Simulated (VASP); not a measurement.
# Bi₂Te₃: options of its dispersion term

Bi₂Te₃, R-3m (no. 166), 5 atoms in the cell. PBE with D2; PAW potentials Bi_d, Te (PBE set). VASP 6.6.1.

Wanted: energy within 2 meV/atom; pressure within 0.1 GPa.

POSCAR:
```
Bi2Te3
1.0
    2.1930000000      1.2661291403     10.1656666667
   -2.1930000000      1.2661291403     10.1656666667
    0.0000000000     -2.5322582807     10.1656666667
Bi Te
2 3
Direct
    0.6000000000      0.6000000000      0.6000000000
    0.4000000000      0.4000000000      0.4000000000
    0.7905000000      0.7905000000      0.7905000000
    0.2095000000      0.2095000000      0.2095000000
    0.0000000000      0.0000000000      0.0000000000
```

## Inputs of the D2 term

| Inputs of the D2 term | Energy less reference (meV/atom) | Pressure (GPa) | SCF iterations |
|---|---|---|---|
| default | 0.0 | -0.55 | 16 |
| VDW_RADIUS = 15 | 6.0 | -0.50 | 16 |
| VDW_RADIUS = 25 | 1.2 | -0.54 | 16 |
| VDW_RADIUS = 80 | -0.1 | -0.56 | 16 |
| VDW_S6 = 0.6 | 81.5 | -0.07 | 16 |
| VDW_D = 15.0 | -29.2 | -0.37 | 16 |
| VDW_D = 30.0 | 23.4 | -0.90 | 16 |

Chosen: default.

## The input

INCAR:
```
PREC     = Accurate       # precision mode
ENCUT    = 520            # plane-wave cutoff, eV
EDIFF    = 1E-7           # SCF threshold, eV
ISMEAR   = 0              # smearing method
SIGMA    = 0.02           # smearing width, eV
LREAL    = F              # projectors in reciprocal space
LASPH    = T              # aspherical terms in the spheres
ALGO     = Normal         # electronic algorithm
NELM     = 100            # most SCF steps
ISIF     = 2              # what is computed and relaxed
LWAVE    = F              # write WAVECAR
LCHARG   = F              # write CHGCAR
IVDW     = 1              # dispersion correction
```

KPOINTS:
```
k-points
0
Gamma
  5 5 5
```

Commands:
```
cat potpaw_PBE.64/Bi_d/POTCAR potpaw_PBE.64/Te/POTCAR > POTCAR
mpirun -np 1 vasp_std > vasp.out
```

Limits: the k mesh, the cutoff and the smearing weren't tested, and some of these options change the model, not its accuracy.

The chosen input took VASP 6.6.1 815 s on 1 core (Intel Xeon Platinum 8259CL @ 2.50GHz (Skylake/Cascade Lake)), a shared host.
